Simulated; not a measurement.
Method: DFT PBE, scalar-relativistic, plane waves, PAW. Settings: cutoff 420 eV, Γ-centred meshes spaced at most about 0.3 Å⁻¹, and about 0.25 Å⁻¹ or finer for metals (2π included), Gaussian smearing. No spin polarisation.

All energies are static (0 K, no zero-point motion).

Question: Order these relaxed structures of YTiGeAs3 by energy, lowest first, with the energy over the lowest of them.
A.

```
CELL_PARAMETERS angstrom
8.55693 -1.93907 0.00000
8.55693 1.93907 0.00000
-0.86677 0.00000 3.91272
ATOMIC_POSITIONS crystal
Y 0.58951 0.58951 0.60146
Ti 0.25628 0.25628 0.22159
Ge 0.91307 0.91307 0.02030
As 0.10039 0.10039 0.11386
As 0.76286 0.76286 0.74595
As 0.41036 0.41036 0.44603
```

B.

```
CELL_PARAMETERS angstrom
3.38186 1.95252 3.35437
-3.38186 1.95252 3.35437
0.00000 -3.90504 3.35437
ATOMIC_POSITIONS crystal
Y 0.66257 0.66257 0.66257
Ti 0.02197 0.02197 0.02197
Ge 0.35396 0.35396 0.35396
As 0.93145 0.14386 0.53774
As 0.53774 0.93145 0.14386
As 0.14386 0.53774 0.93145
```

Answer: A (0 meV/atom), B (114 meV/atom). Forms: A Cm; B R3. Counting As atoms around Ge, Ti and Y (those within 1.25 times the shortest such distance or 1.15 times the sum of covalent radii; a plus sign parts nearer from farther groups): A has Y 6, Ti 6, Ge 3+3; B has Y 6, Ti 6, Ge 3. Both come from invented guesses.

Cells relaxed within their symmetry can be saddle points. Some structure types and database cells were kept out of the candidates from the start, so a known form may be missing.
